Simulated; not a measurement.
# LaPt2Si2 (ThCr2Si2 type): how the settings move a single-point run

How sensitive is a single-point run of LaPt2Si2 (ThCr2Si2 type) to its settings? A reference run comes first, then four runs with altered input.

Computed with an electronic-structure code (reference: DFT r2SCAN, scalar-relativistic, plane waves, PAW, unless a step's input says otherwise).

1 further run of the same task is left out (it didn't finish).

### 1 The starting structure

It takes space group I4/mmm (No. 139, tetragonal). The conventional cell has a = 4.294 Å, b = 4.294 Å, c = 9.963 Å, α = 90.00°, β = 90.00°, γ = 90.00°. La (site symmetry 4/mmm) has 10 Si at 3.28 to 3.74 Å and 8 Pt at 3.29 Å as nearest neighbours. Around Pt (site symmetry -4m2) lie 4 Si at 2.49 Å. Around Si (site symmetry 4mm) lie 1 Si at 2.48 Å and 4 Pt at 2.49 Å and 4 La at 3.28 Å.

Structure file:

```
La Pt Si
1.0
    -2.14701    2.14701    4.98149
     2.14701   -2.14701    4.98149
     2.14701    2.14701   -4.98149
La Pt Si
1 2 2
Direct
  0.00000 0.00000 0.00000
  0.75000 0.25000 0.50000
  0.25000 0.75000 0.50000
  0.37563 0.37563 0.00000
  0.62437 0.62437 0.00000
```

### 2 Baseline

Contents of input.yaml:

```yaml
crystal:
  lattice:
    - [-2.1470129683, 2.1470129683, 4.981493059]
    - [2.1470129683, -2.1470129683, 4.981493059]
    - [2.1470129683, 2.1470129683, -4.981493059]
  atoms:
    - { symbol: La, position: [0.0, 0.0, 0.0] }
    - { symbol: Pt, position: [0.75, 0.25, 0.5] }
    - { symbol: Pt, position: [0.25, 0.75, 0.5] }
    - { symbol: Si, position: [0.3756338266, 0.3756338266, 0.0] }
    - { symbol: Si, position: [0.6243661734, 0.6243661734, 0.0] }
basis:
  ecutwfc: 500
  ecutrho_ratio: 4
kpoints:
  mp_grid: { grid: [10, 10, 10] }
  band_path:
    path:
      - [[0.0, 0.0, 0.0], [0.0, 0.0, 0.5], [0.25, 0.25, 0.25], [0.0, 0.5, 0.0], [0.0, 0.0, 0.0], [0.5, 0.5, -0.5], [0.29643979, 0.70356021, -0.29643979]]
      - [[-0.29643979, 0.29643979, 0.29643979], [0.0, 0.0, 0.0]]
      - [[0.0, 0.0, 0.5], [-0.09287959, 0.09287959, 0.5]]
      - [[0.5, 0.5, -0.09287959], [0.5, 0.5, -0.5]]
    npoints: 14
hamiltonian:
  xc: r2scan
scf:
  occupations: { method: gaussian, width: 0.05 }
  n_extra_bands: 20
output:
  forces: true
  stress: true
  eigenvalues: true
  populations: true
  hubbard: { sites: [{ species: La, l: f }] }
  dos: { projected: true, de: 0.02, nscf_kmesh: { grid: [15, 15, 15] } }
  bader: true
  write_density: true
  write_potential: true
  elf: true
  volumetric_format: npy
```

The run is started by

```
$ dft run input.yaml --threads 4 --pin off --max-ram 8192MiB --backend cpu --events-out ev --progress --plain --runs-dir out
```

From the output:

```text
[...]
Basis set: ecut = 500 eV, 2339 PW (Γ), exchange–correlation on 180×180×180 points (64 copies of the dense FFT grid, shifted against one another)
[...]
k-points: 102 of 1000
[...]
SCF iter   1: F=—  HF=-32621.819247 eV  |F-HF|=—  |Δ(HF+E_count)|=         —  Δρ=1.60e-2  dr2=4.93e-1  dr2_τ=6.81e-2  ethr=1.77e-3  ⟨swp⟩=5.6  Hψ=19988  notcnv=0  defer=263
preconditioner: auto → Kerker (q_TF=auto, 2.505 Å⁻¹)  [metal: Δε(μ)=0.015 eV  Ē_g=11.539 eV  σ=0.050 eV  W_gap=0.17  n_scr=30 (ndim 8)  ℏωp=23.6 eV  f_vac=0.000  D(μ)=3.01/eV (n_scr^D=30)]
SCF iter   2: F=—  HF=-32621.826731 eV  |F-HF|=—  |Δ(HF+E_count)|=   7.48e-3  Δρ=5.08e-3  dr2=5.25e-2  dr2_τ=1.20e-2  ethr=8.97e-4  ⟨swp⟩=2.0  Hψ=6438  notcnv=0  defer=1342
[...]
SCF iter   6: F=—  HF=-32621.822925 eV  |F-HF|=—  |Δ(HF+E_count)|=   8.19e-5  Δρ=2.73e-5  dr2=7.93e-7  dr2_τ=5.86e-8  ethr=1.49e-8  ⟨swp⟩=2.0  Hψ=6841  notcnv=0  defer=1342
SCF iter   7: F=-32621.822926 eV  HF=-32621.822926 eV  |F-HF|=2.82e-9  |Δ(HF+E_count)|=   3.07e-7  Δρ=5.44e-6  dr2=3.69e-8  dr2_τ=2.03e-9  ethr=1.82e-10  ⟨swp⟩=13.6  Hψ=35464  notcnv=0
[...]
SCF converged after 7 iterations
Free energy (F): -32621.822926 eV
[...]
E sigma→0 (E₀):  -32621.820935 eV
[...]
Fermi energy:    15.404509 eV
[...]
  P = ⅓ Tr σ = -0.1422 GPa (-1.422 kbar)
[...]
```

Wall time 40 s (4 threads of Intel Xeon Platinum 8488C (Sapphire Rapids), shared host); peak memory 1.4 GiB.

### 3 Changed: ecutwfc 400 eV, dispersion d3bjatm

Contents of input.yaml:

```yaml
crystal:
  lattice:
    - [-2.1470129683, 2.1470129683, 4.981493059]
    - [2.1470129683, -2.1470129683, 4.981493059]
    - [2.1470129683, 2.1470129683, -4.981493059]
  atoms:
    - { symbol: La, position: [0.0, 0.0, 0.0] }
    - { symbol: Pt, position: [0.75, 0.25, 0.5] }
    - { symbol: Pt, position: [0.25, 0.75, 0.5] }
    - { symbol: Si, position: [0.3756338266, 0.3756338266, 0.0] }
    - { symbol: Si, position: [0.6243661734, 0.6243661734, 0.0] }
basis:
  ecutwfc: "400 eV"
  ecutrho_ratio: 4
kpoints:
  mp_grid: { grid: [10, 10, 10] }
hamiltonian:
  xc: r2scan
  dispersion: d3bjatm
scf:
  occupations: { method: gaussian, width: 0.05 }
output:
  forces: true
  stress: true
```

The run is started by

```
$ dft run input.yaml --threads 4 --pin off --max-ram 8192MiB --backend cpu --events-out ev --progress --plain --runs-dir out
```

The log of the run, cut to the lines that bear on the results:

```text
Warning: basis.ecutwfc = 400 eV is below the records' recommended 500 eV, and the density's cutoff is lower with it unless basis.ecutrho_ratio is high enough to keep the records' density cutoff: compare with a run at a higher cutoff
Warning: basis.ecutrho_ratio = 4 (ecutrho = 1600 eV) is below the records' recommended 2000 eV
Warning: RAYON_NUM_THREADS=4 ignored (pool sized by the plan → 4); use --threads N
[...]
Pseudopotentials: kind: paw
Pseudopotential: La, paw, valence charge 11, recommended cutoff 500 eV (meta_gga), La.paw
Pseudopotential: Pt, paw, valence charge 18, recommended cutoff 500 eV (meta_gga), Pt.paw
Pseudopotential: Si, paw, valence charge 4, recommended cutoff 500 eV (meta_gga), Si.paw
Functional definition: r2SCAN
[...]
Crystal: 5 atoms, lattice volume = 91.852 Å³
Basis set: ecut = 400 eV, 1653 PW (Γ), exchange–correlation on 160×160×160 points (64 copies of the dense FFT grid, shifted against one another)
Bands: 33, of which v1, the nominal top of the filled ones, is band 28 counted from 1 (27 counted from 0)
Symmetry: 16 space group operations
Space group: I4/mmm (ITA 139), of the structure as read, at distance tolerance 4.5e-5 Å
k-points: 102 of 1000
[...]
SCF iter   1: F=—  HF=-32622.842030 eV  |F-HF|=—  |Δ(HF+E_count)|=         —  Δρ=1.60e-2  dr2=5.00e-1  dr2_τ=7.15e-2  ethr=1.77e-3  ⟨swp⟩=5.9  Hψ=13841  notcnv=0
[...]
SCF iter   7: F=-32622.845098 eV  HF=-32622.845098 eV  |F-HF|=1.21e-8  |Δ(HF+E_count)|=   2.62e-7  Δρ=8.50e-6  dr2=7.56e-8  dr2_τ=1.15e-9  ethr=1.82e-10  ⟨swp⟩=4.6  Hψ=14453  notcnv=0
[...]
SCF converged after 7 iterations
Free energy (F): -32622.845098 eV
[...]
E sigma→0 (E₀):  -32622.843107 eV
Entropy (-TS):   -0.003981 eV (-0.796 meV/atom)
Fermi energy:    15.405048 eV
[...]
--- Forces (eV/Å), atoms counted from 1 ---
  atom   1  La    -0.00000000     0.00000000    -0.00000000
  atom   2  Pt    -0.00000000    -0.00000000     0.00000000
  atom   3  Pt     0.00000000    -0.00000000     0.00000000
  atom   4  Si     0.00000000     0.00000000     0.00522512
  atom   5  Si    -0.00000000    -0.00000000    -0.00522512
[...]
--- Stress (GPa, compression-positive) ---
       -1.548075       0.000000       0.000000
        0.000000      -1.548075       0.000000
        0.000000      -0.000000      -1.547059
  P = ⅓ Tr σ = -1.5477 GPa (-15.477 kbar)
```

It took 5.9 s on 4 threads of Intel Xeon Platinum 8488C (Sapphire Rapids), shared host; peak memory 0.88 GiB.

The energy moves by -204.4 meV/atom, nearly all of it the dispersion term itself (-206.5 meV/atom); that offset belongs to the model and is no gain or loss of stability; the pressure goes from -0.1 to -1.5 GPa.

### 4 Variant: chi_scale 0.3

Contents of input.yaml:

```yaml
crystal:
  lattice:
    - [-2.1470129683, 2.1470129683, 4.981493059]
    - [2.1470129683, -2.1470129683, 4.981493059]
    - [2.1470129683, 2.1470129683, -4.981493059]
  atoms:
    - { symbol: La, position: [0.0, 0.0, 0.0] }
    - { symbol: Pt, position: [0.75, 0.25, 0.5] }
    - { symbol: Pt, position: [0.25, 0.75, 0.5] }
    - { symbol: Si, position: [0.3756338266, 0.3756338266, 0.0] }
    - { symbol: Si, position: [0.6243661734, 0.6243661734, 0.0] }
basis:
  ecutwfc: 500
  ecutrho_ratio: 4
kpoints:
  mp_grid: { grid: [10, 10, 10] }
hamiltonian:
  xc: r2scan
scf:
  occupations: { method: gaussian, width: 0.05 }
  initial_density: { chi_scale: 0.3 }
output:
  forces: true
  stress: true
```

The run is started by

```
$ dft run input.yaml --threads 4 --pin off --max-ram 8192MiB --backend cpu --events-out ev --progress --plain --runs-dir out
```

The log of the run, cut to the lines that bear on the results:

```text
Warning: RAYON_NUM_THREADS=4 ignored (pool sized by the plan → 4); use --threads N
[...]
[... 5 set-up lines as earlier in the session ...]
[...]
Crystal: 5 atoms, lattice volume = 91.852 Å³
Basis set: ecut = 500 eV, 2339 PW (Γ), exchange–correlation on 180×180×180 points (64 copies of the dense FFT grid, shifted against one another)
Bands: 33, of which v1, the nominal top of the filled ones, is band 28 counted from 1 (27 counted from 0)
[... 2 set-up lines as earlier in the session ...]
k-points: 102 of 1000
[...]
SCF iter   1: F=—  HF=-32742.164415 eV  |F-HF|=—  |Δ(HF+E_count)|=         —  Δρ=1.16e0  dr2=2.55e3  dr2_τ=3.57e1  ethr=3.10e-3  ⟨swp⟩=6.0  Hψ=13835  notcnv=0
[...]
SCF iter  12: F=-32621.822926 eV  HF=-32621.822926 eV  |F-HF|=3.20e-8  |Δ(HF+E_count)|=   3.87e-7  Δρ=5.99e-6  dr2=3.73e-8  dr2_τ=7.85e-10  ethr=1.82e-10  ⟨swp⟩=16.3  Hψ=24257  notcnv=0
[...]
SCF converged after 12 iterations
Free energy (F): -32621.822926 eV
[...]
E sigma→0 (E₀):  -32621.820935 eV
Entropy (-TS):   -0.003981 eV (-0.796 meV/atom)
Fermi energy:    15.404534 eV
[...]
--- Forces (eV/Å), atoms counted from 1 ---
  atom   1  La    -0.00000000     0.00000000    -0.00000000
  atom   2  Pt    -0.00000000     0.00000000     0.00000000
  atom   3  Pt     0.00000000    -0.00000000     0.00000000
  atom   4  Si     0.00000000     0.00000000     0.00034815
  atom   5  Si     0.00000000     0.00000000    -0.00034815
[...]
--- Stress (GPa, compression-positive) ---
       -0.141506       0.000000      -0.000000
        0.000000      -0.141506       0.000000
        0.000000      -0.000000      -0.143428
  P = ⅓ Tr σ = -0.1421 GPa (-1.421 kbar)
```

It took 11 s on 4 threads of Intel Xeon Platinum 8488C (Sapphire Rapids), shared host; peak memory 1.1 GiB.

Same state: the changed start leaves the energy within 0.5 meV/atom.

### 5 Changed: scf.algorithm direct_min

Contents of input.yaml:

```yaml
crystal:
  lattice:
    - [-2.1470129683, 2.1470129683, 4.981493059]
    - [2.1470129683, -2.1470129683, 4.981493059]
    - [2.1470129683, 2.1470129683, -4.981493059]
  atoms:
    - { symbol: La, position: [0.0, 0.0, 0.0] }
    - { symbol: Pt, position: [0.75, 0.25, 0.5] }
    - { symbol: Pt, position: [0.25, 0.75, 0.5] }
    - { symbol: Si, position: [0.3756338266, 0.3756338266, 0.0] }
    - { symbol: Si, position: [0.6243661734, 0.6243661734, 0.0] }
basis:
  ecutwfc: 500
  ecutrho_ratio: 4
kpoints:
  mp_grid: { grid: [10, 10, 10] }
hamiltonian:
  xc: r2scan
scf:
  occupations: { method: gaussian, width: 0.05 }
  algorithm: direct_min
output:
  forces: true
  stress: true
```

The run is started by

```
$ dft run input.yaml --threads 4 --pin off --max-ram 8192MiB --backend cpu --events-out ev --progress --plain --runs-dir out
```

The log of the run, cut to the lines that bear on the results:

```text
Warning: RAYON_NUM_THREADS=4 ignored (pool sized by the plan → 4); use --threads N
[...]
[... 5 set-up lines as earlier in the session ...]
[...]
Crystal: 5 atoms, lattice volume = 91.852 Å³
Basis set: ecut = 500 eV, 2339 PW (Γ), exchange–correlation on 180×180×180 points (64 copies of the dense FFT grid, shifted against one another)
Bands: 33, of which v1, the nominal top of the filled ones, is band 28 counted from 1 (27 counted from 0)
[... 2 set-up lines as earlier in the session ...]
k-points: 102 of 1000
[...]
SCF converged after 7 iterations
Stability not checked: this state was not tested for a lower state beside it, because a direct minimisation reached the state, and no test of it is asked (direct_minimisation; see scf.lower_state_search)
Free energy (F): -32621.822926 eV
[...]
E sigma→0 (E₀):  -32621.820935 eV
Entropy (-TS):   -0.003981 eV (-0.796 meV/atom)
Fermi energy:    15.404521 eV
[...]
--- Forces (eV/Å), atoms counted from 1 ---
  atom   1  La    -0.00000000     0.00000000     0.00000000
  atom   2  Pt     0.00000000    -0.00000000     0.00000000
  atom   3  Pt     0.00000000     0.00000000     0.00000000
  atom   4  Si    -0.00000000    -0.00000000     0.00027890
  atom   5  Si    -0.00000000    -0.00000000    -0.00027890
[...]
--- Stress (GPa, compression-positive) ---
       -0.141685       0.000000       0.000000
        0.000000      -0.141685       0.000000
        0.000000       0.000000      -0.143654
  P = ⅓ Tr σ = -0.1423 GPa (-1.423 kbar)
--- Band table (eV; the first three rows and the last of 102) ---
[...]
```

It took 29 s on 4 threads of Intel Xeon Platinum 8488C (Sapphire Rapids), shared host; peak memory 1.5 GiB.

Energy and cycle count are those of the reference, so the change (solver) left the result and the number of cycles as they were.

### 6 Changed: xc pbesol

Contents of input.yaml:

```yaml
crystal:
  lattice:
    - [-2.1470129683, 2.1470129683, 4.981493059]
    - [2.1470129683, -2.1470129683, 4.981493059]
    - [2.1470129683, 2.1470129683, -4.981493059]
  atoms:
    - { symbol: La, position: [0.0, 0.0, 0.0] }
    - { symbol: Pt, position: [0.75, 0.25, 0.5] }
    - { symbol: Pt, position: [0.25, 0.75, 0.5] }
    - { symbol: Si, position: [0.3756338266, 0.3756338266, 0.0] }
    - { symbol: Si, position: [0.6243661734, 0.6243661734, 0.0] }
basis:
  ecutwfc: 500
  ecutrho_ratio: 4
kpoints:
  mp_grid: { grid: [10, 10, 10] }
hamiltonian:
  xc: pbesol
scf:
  occupations: { method: gaussian, width: 0.05 }
output:
  forces: true
  stress: true
  write_density: true
  write_potential: true
  elf: true
  volumetric_format: npy
```

The run is started by

```
$ dft run input.yaml --threads 4 --pin off --max-ram 8192MiB --backend cpu --events-out ev --progress --plain --runs-dir out
```

The log of the run, cut to the lines that bear on the results:

```text
Warning: RAYON_NUM_THREADS=4 ignored (pool sized by the plan → 4); use --threads N
[...]
[... 1 set-up line as earlier in the session ...]
Pseudopotential: La, paw, valence charge 11, recommended cutoff 420 eV (normal), La.paw
Pseudopotential: Pt, paw, valence charge 18, recommended cutoff 420 eV (normal), Pt.paw
Pseudopotential: Si, paw, valence charge 4, recommended cutoff 420 eV (normal), Si.paw
Functional definition: PBEsol
[...]
Crystal: 5 atoms, lattice volume = 91.852 Å³
Basis set: ecut = 500 eV, 2339 PW (Γ), exchange–correlation on 90×90×90 points (8 copies of the dense FFT grid, shifted against one another)
Bands: 33, of which v1, the nominal top of the filled ones, is band 28 counted from 1 (27 counted from 0)
[... 2 set-up lines as earlier in the session ...]
k-points: 102 of 1000
[...]
SCF iter   1: F=—  HF=-32177.213502 eV  |F-HF|=—  |Δ(HF+E_count)|=         —  Δρ=3.01e-3  dr2=9.60e-3  ethr=1.77e-3  ⟨swp⟩=6.3  Hψ=13391  notcnv=0
[...]
SCF iter   7: F=-32177.212248 eV  HF=-32177.212249 eV  |F-HF|=2.44e-8  |Δ(HF+E_count)|=   1.37e-7  Δρ=4.74e-6  dr2=3.32e-8  ethr=1.82e-10  ⟨swp⟩=11.2  Hψ=26092  notcnv=0
[...]
SCF converged after 7 iterations
Free energy (F): -32177.212248 eV
[...]
E sigma→0 (E₀):  -32177.210334 eV
Entropy (-TS):   -0.003828 eV (-0.766 meV/atom)
Fermi energy:    15.261358 eV
[...]
--- Forces (eV/Å), atoms counted from 1 ---
  atom   1  La    -0.00000000     0.00000000     0.00000000
  atom   2  Pt    -0.00000000     0.00000000     0.00000000
  atom   3  Pt     0.00000000    -0.00000000     0.00000000
  atom   4  Si     0.00000000     0.00000000     0.00597430
  atom   5  Si    -0.00000000     0.00000000    -0.00597430
[...]
--- Stress (GPa, compression-positive) ---
       -3.521186       0.000000       0.000000
        0.000000      -3.521186      -0.000000
       -0.000000       0.000000      -2.878385
  P = ⅓ Tr σ = -3.3069 GPa (-33.069 kbar)
--- Band table (eV; the first three rows and the last of 102) ---
[...]
```

Run time: 4.8 s. Hardware: 4 threads of Intel Xeon Platinum 8488C (Sapphire Rapids), shared host; peak memory 0.73 GiB.

A change of functional puts the total energy on another scale; the pressure goes from -0.1 to -3.3 GPa. At this fixed cell a lower pressure means that this functional prefers a smaller volume than the reference.

### 7 Side by side

| run | ending | energy change | pressure (GPa) | gap (eV) | force (eV/Å) | cycles | time |
| --- | --- | --- | --- | --- | --- | --- | --- |
| reference | converged | 0 | -0.1 | 0.00 | 0.00 | 7 | 40 s |
| 1: ecutwfc 400 eV, dispersion d3bjatm | converged | -204.4 meV/atom (offset of the dispersion model) | -1.5 | 0.00 | 0.01 | 7 | 5.9 s |
| 2: chi_scale 0.3 | converged | 0.0 meV/atom | -0.1 | 0.00 | 0.00 | 12 | 11 s |
| 3: scf.algorithm direct_min | converged | 0.0 meV/atom | -0.1 | 0.00 | 0.00 | 7 | 29 s |
| 4: xc pbesol | converged | not comparable | -3.3 | 0.00 | 0.01 | 7 | 4.8 s |

Times don't compare one to one where runs were asked for different outputs or read a saved state (see the inputs); cycles may leave out searches for a lower state.

Residual by cycle in the longest SCF loop of each run; runs are numbered as in the table. The quantity is the density residual dr2, in eV.

| cycle | reference | run 1 | run 2 | run 3 | run 4 |
| --- | --- | --- | --- | --- | --- |
| 1 | 0.493 | 0.5 | 2.6e3 | 0.495 | 0.0096 |
| 2 | 0.0525 | 0.0506 | 250 | 0.127 | 0.00335 |
| 3 | 0.0111 | 0.0116 | 95.1 | 0.00997 | 5.1e-4 |
| 4 | 4.2e-4 | 3.3e-4 | 5.11 | 5.1e-4 | 2.9e-5 |
| 5 | 8.2e-6 | 8.4e-6 | 3.33 | 1.8e-6 | 1.0e-5 |
| 6 | 7.9e-7 | 1.3e-6 | 1.23 | 5.0e-8 | 8.4e-7 |
| 7 | 3.7e-8 | 7.6e-8 | 0.296 | 3.9e-9 | 3.3e-8 |
| 8 | - | - | 0.00387 | - | - |
| 9 | - | - | 9.8e-4 | - | - |
| 10 | - | - | 1.4e-5 | - | - |
| 11 | - | - | 6.4e-7 | - | - |
| 12 | - | - | 3.7e-8 | - | - |

What this shows: Of the converged runs whose energies compare with the reference's, none moves it noticeably. Run 1 ran under the cutoff that the potentials recommend, as the log warns, so basis error is mixed into its values.
